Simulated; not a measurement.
Computed properties of Na$_{3}$P

```
CELL_PARAMETERS angstrom
0.00000 3.49673 3.49673
3.49673 0.00000 3.49673
3.49673 3.49673 0.00000
ATOMIC_POSITIONS crystal
P 0.00000 0.00000 0.00000
Na 0.50000 0.50000 0.50000
Na 0.25000 0.25000 0.25000
Na 0.75000 0.75000 0.75000
```

Atom numbers follow the list: P1, Na2, Na3, Na4.

The cell was built from the D03 type and relaxed in the same program, and has space group Fm-3m; it needn't be a known or the stable phase.

Methods: DFT, PBE, all-electron LAPW, scalar-relativistic; DFT, PBE, PAW with the program's default frozen-core files, scalar-relativistic.

For LAPW: a Γ-centred 9×9×9 k mesh, Fermi–Dirac smearing of 0.08 eV, basis error target 0.5 meV/atom, no spin polarisation. PAW takes a cutoff of 420 eV at this cell. The runs share mesh, smearing and spin set-up. Values come from LAPW unless marked.

```json
{
  "Pressure at this cell": "0.01 GPa",
  "Volume per atom": "144.3 bohr³"
}
```

(1) Predict this quantity. Bader charges (from the PAW run).

(2) Löwdin charges (with 0.15 e of the cell spilling out of the atomic basis, so their sizes and signs hang on that basis): what does the calculation give?

(3) Give the computed value. Band gap.

Results:

(1) P1 -2.22, Na2 +0.74, Na3 +0.74 e.

(2) P1 -1.46, Na2 0.56, Na3 0.53 e.

(3) 0.56 eV, direct at Γ.

Timing: of two timed runs behind this (inputs of 4 atoms), the shorter took 17 s of wall time and the longer 25 s, on one thread (processor not recorded). Launch command: `dft run input.yaml --threads 1 --pin off --max-ram 3072MiB --backend cpu --events-out ev --progress --plain --runs-dir out`. The program was a development build.
